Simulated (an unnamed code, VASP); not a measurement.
**One calculation of InGaAs2, two programs**

```
Ga In As
1.0
     2.15429    1.24378    6.81825
    -2.15429    1.24378    6.81825
     0.00000   -2.48755    6.81825
Ga In As
1 1 2
Direct
  0.00016 0.00016 0.00016
  0.50076 0.50076 0.50076
  0.36999 0.36999 0.36999
  0.87909 0.87909 0.87909
```

Change from the starting cell: biaxial_xy strain +3.4%.

Alike in both runs: task single point; functional r2SCAN; k mesh 8 × 8 × 8; occupations fermi-dirac, width 0.02 eV; no spin polarisation.

|  | VASP | unnamed code |
| --- | --- | --- |
| version | VASP 6.6.1 | unnamed code |
| potentials or method | VASP PAW PBE potentials, release 64 (Ga_d, In_d, As) | plane waves, PAW |
| plane-wave cutoff (eV) | 520 | 500 |
| valence electrons in the cell | 36 | 56 |

```tsv
	VASP	unnamed code	unnamed code less VASP
pressure (GPa)	-3.5	-3.5	-0.01
largest component of the traceless stress (GPa)	1.75	1.76	+0.002
rms of the force components (eV/Å)	0.004	0.006	+0.0024
```

Atom by atom the forces differ by 0.003 eV/Å (rms over components). The two sets of potentials don't hold the same shells in valence.

Caveats: the PAW data sets were made with another functional, which shifts forces and pressure a little (VASP). A k mesh can miss the band edges.
